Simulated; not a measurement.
Structure: an ordered 4-atom cell of GePbSe2 on the rocksalt lattice (P4/mmm), at its r2SCAN minimum. The symmetry is P4/mmm (No. 123, tetragonal); a = 4.195 Å, c = 5.945 Å in the conventional setting, 26.16 Å³ an atom. Ge is surrounded by 6 Se at 2.97 Å; Se is surrounded by 4 Pb at 2.97 Å and 2 Ge at 2.97 Å; Pb is surrounded by 6 Se at 2.97 Å; Se is surrounded by 4 Ge at 2.97 Å and 2 Pb at 2.97 Å.

```
Ge Se Pb
1.0
     4.19498    0.00000    0.00000
     0.00000    4.19498    0.00000
     0.00000    0.00000    5.94538
Ge Se Pb
1 2 1
Direct
  0.00000 0.00000 0.00000
  0.00000 0.00000 0.50000
  0.50000 0.50000 0.00000
  0.50000 0.50000 0.50000
```

The questions ask for values computed with an electronic-structure code on this geometry. No magnetic order. The prototype was imposed, so other structures may be more stable.

Q: What gap does PBE give, and where are the band edges?

A: With PBE the valence top at Z–R (0.90 of the way from Z) and the conduction bottom at R reach the same energy, so the least gap is zero; the least direct gap is 0.09 eV.

Q: How does the gap change from PBE to PBE+SOC (6×6×4)?

A: PBE+SOC gives an indirect gap of 0.16 eV, from Z–R (0.90 of the way from Z) to R; the least direct gap is 0.20 eV at R.

Q: Estimate the gap with r2SCAN on 6×6×4.

A: The r2SCAN gap is direct at R: 0.08 eV.

Q: Estimate the gap with HSE06 on 4×4×4.

A: HSE06 gives a gap of zero: filled and empty bands touch at R.

Q: Roughly how does the cost of the PBE+SOC run (6×6×4) compare with r2SCAN's (6×6×4)?

A: About 3 times as much (40 core-seconds against 12 core-seconds, on 2 threads of Intel(R) Xeon(R) Platinum 8488C (Sapphire Rapids), on a shared host).

Only the levels marked +SOC include spin-orbit coupling.

Gaps or overlaps of about a tenth of an eV are at the limit of these meshes: between the points read a gap can be smaller or closed.

The meshes of the hybrids are coarse, so their gaps aren't converged to the digits shown.
